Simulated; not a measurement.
Level of theory: DFT PBE, scalar-relativistic, plane waves, PAW. Settings: cutoff 420 eV, Γ-centred meshes spaced at most about 0.3 Å⁻¹, and about 0.25 Å⁻¹ or finer for metals (2π included), Gaussian smearing. No spin polarisation.

Each guess is relaxed in cell and atoms at zero pressure, on a coarse mesh first where it starts far from rest and then on a converged one. The steps can't lower the symmetry of the start, but it can rise. Energies are static (0 K, no zero-point motion).

Two unrelaxed guesses for Si3SnSe4:

A.

```
Si Sn Se
1.0
     5.34736    0.00000    0.00000
     0.00000    5.34736    0.00000
     0.00000    0.00000    5.34736
Si Sn Se
3 1 4
Direct
  0.50000 0.00000 0.00000
  0.00000 0.50000 0.00000
  0.00000 0.00000 0.50000
  0.50000 0.50000 0.50000
  0.00000 0.50000 0.50000
  0.50000 0.00000 0.50000
  0.50000 0.50000 0.00000
  0.00000 0.00000 0.00000
```

B.

```
Si Sn Se
1.0
     5.18864    0.00000    0.00000
     0.00000    5.18864    0.00000
     0.00000    0.00000    5.18864
Si Sn Se
3 1 4
Direct
  0.00000 0.50000 0.50000
  0.50000 0.00000 0.50000
  0.50000 0.50000 0.00000
  0.50000 0.50000 0.50000
  0.50000 0.00000 0.00000
  0.00000 0.50000 0.00000
  0.00000 0.00000 0.50000
  0.00000 0.00000 0.00000
```

Problem. Which guess leads to the lower structure, and by how much?

Solution. A ends lower, by 144 meV/atom. A: Pm-3m at 19.1 Å³/atom → Pm-3m at 22.5 Å³/atom; B: Pm-3m at 17.5 Å³/atom → Pm-3m at 21.3 Å³/atom. Counting Se or Si atoms around Sn (for each partner element, those within 1.25 times its shortest distance or 1.15 times the sum of covalent radii, where it is the nearest in units of that sum or under 1.3), the end of A and the end of B both have Sn 6. End of A. Conventional cell: a = 5.647 Å. Si has 6 Se at 2.82 Å; around Sn lie 6 Se at 2.82 Å; Se on a site of symmetry 4/mmm has 2 Sn at 2.82 Å and 4 Si at 2.82 Å; 1 more site not described. End of B. Conventional cell: a = 5.546 Å. Around Si lie 2 Sn at 2.77 Å and 4 Se at 2.77 Å; around Sn lie 6 Si at 2.77 Å; Se on a site of symmetry 4/mmm has 2 Se at 2.77 Å and 4 Si at 2.77 Å; 1 more site not described.

Ends held by symmetry can be saddle points.
